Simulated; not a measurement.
Bands of MoAs$_{2}$

```yaml
crystal:
  lattice:
    - [0.00000, 3.06741, 3.06741]
    - [3.06741, 0.00000, 3.06741]
    - [3.06741, 3.06741, 0.00000]
  atoms:
    - { symbol: Mo, position: [0.00000, 0.00000, 0.00000] }
    - { symbol: As, position: [0.25000, 0.25000, 0.25000] }
    - { symbol: As, position: [0.75000, 0.75000, 0.75000] }
```

Atom numbers follow the list: Mo1, As2, As3.

Conventional cell: a = 6.135 Å, b = 6.135 Å, c = 6.135 Å, α = 90.00°, β = 90.00°, γ = 90.00°. Mo (atom 1) is surrounded by 8 As at 2.66 Å. As (atom 2) is surrounded by 4 Mo at 2.66 Å.

The structure comes from a relaxation in the same program, started in the fluorite type, and has space group Fm-3m. Whether it is a known phase or the ground state wasn't checked.

Theory: DFT, PBE, all-electron LAPW, scalar-relativistic.

Sampling and basis: a Γ-centred 11×11×11 k mesh, Fermi–Dirac smearing of 0.05 eV, basis error target 1 meV/atom, no spin polarisation.

Points in fractions of the reciprocal vectors of this cell: Γ (0, 0, 0), X (0.5, 0, 0.5), U (0.625, 0.25, 0.625), K (0.375, 0.375, 0.75), L (0.5, 0.5, 0.5), W (0.5, 0.25, 0.75). The path joins them by straight lines in the order Γ–X–U–K–Γ–L–W–X; legs that retrace an earlier one aren't tabulated. Energies are in eV from the Fermi level.

Q: Is there a gap?

A: none: bands cross the Fermi level, a metal.

Q: List the levels between -20 and 5 eV at the symmetry points.

A: 
Γ: -13.36, -7.72, -4.70 (×3), -0.70 (×2), 1.76 (×3), 4.73 (×3)
X: -11.15, -10.18, -6.31, -3.76 (×2), -1.44 (×2), -0.49, 0.04, 2.13, 4.05
U: -10.92, -10.61, -5.83, -4.10, -3.54, -2.03, -1.18, 0.08, 0.31, 2.33, 2.67, 4.61
K: -10.92, -10.61, -5.83, -4.10, -3.54, -2.03, -1.18, 0.08, 0.31, 2.33, 2.67, 4.61
L: -11.41, -10.81, -3.87 (×2), -2.37, -1.33 (×2), -1.21, -0.33 (×2), 2.28, 4.65 (×2)
W: -10.73 (×2), -5.44, -5.27, -2.40 (×2), -1.40, -0.08, 0.71, 2.75 (×2), 3.49

The run behind this (3 atoms in its input) took 68 s (wall time) on one thread (processor not recorded). The command was `dft run input.yaml --threads 1 --pin off --max-ram 3072MiB --backend cpu --events-out ev --progress --plain --runs-dir out`. The program was a development build.
